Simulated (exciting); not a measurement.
Write the native input for exciting sodium that does the following.

```yaml
Task: single point
Functional: PBE
Potentials_or_basis: all-electron LAPW+lo, shipped species files, valence relativity iora*
rgkmax: 7.5
k_mesh: 9 × 9 × 6
Occupations: fermi-dirac, width 0.05 eV
Spin: no spin polarisation
gmaxvr_cutoff_of_density_and_potential: 14 1/bohr
lmaxapw_and_lmaxmat: 10
lmaxvr: 8
nempty: 12
Valence_relativity: iora*
epsengy: 1e-05 Ha
epspot: 1e-05 Ha
maxscl: 60
Muffin-tin_radii: Al 1.69, P 1.69 bohr
```

The system is Al2P.

```
CELL_PARAMETERS angstrom
2.52104 -1.69577 0.00000
2.52104 1.69577 0.00000
-0.48326 0.00000 5.01887
ATOMIC_POSITIONS crystal
Al 0.75000 0.75000 0.75000
Al 0.25000 0.25000 0.25000
P 0.50000 0.50000 0.00000
```

The cell was built by a generator and needn't be a form met in nature.

The input as run:

input.xml

```xml
<input>
  <title>Al2P</title>
  <structure speciespath="./" tshift="false">
    <crystal scale="1">
      <basevect>4.764079079857 -3.204537468850 0.000000000000</basevect>
      <basevect>4.764079079857 3.204537468850 0.000000000000</basevect>
      <basevect>-0.913229084781 0.000000000000 9.484298239971</basevect>
    </crystal>
    <species speciesfile="Al.xml" rmt="1.69">
      <atom coord="0.750000000000 0.750000000000 0.750000000000"/>
      <atom coord="0.250000000000 0.250000000000 0.250000000000"/>
    </species>
    <species speciesfile="P.xml" rmt="1.69">
      <atom coord="0.500000000000 0.500000000000 0.000000000000"/>
    </species>
  </structure>
  <groundstate do="fromscratch" ngridk="9 9 6" rgkmax="7.5" gmaxvr="14" lmaxapw="10" lmaxmat="10" lmaxvr="8" xctype="GGA_PBE" stype="Fermi Dirac" swidth="0.00183747" nempty="12" ValenceRelativity="iora*" epsengy="1e-05" epspot="1e-05" maxscl="60" tforce="true" outputlevel="normal"/>
</input>
```

Potentials or basis: all-electron LAPW+lo, shipped species files, valence relativity iora*.

The run is started by

```bash
$ OMP_NUM_THREADS=1 exciting_smp
```

Results of the run:

The largest force is 11.387 eV/Å, the band gap on the k mesh is none (metal or under the smearing width) and the all electrons inside the program's atomic spheres are Al 10.54; P 12.15 (radii Al 1.69, P 1.69 bohr).

Caveat: the log's total energy holds no entropy term; the free energy is that total less TS from the occupations; forces of over 1 eV/Å show positions far from the minimum, so gaps and moduli don't describe the material at rest.

Run time: 10 min on 1 thread of Arm Neoverse V1 (shared host), peak memory 0.16 GiB.
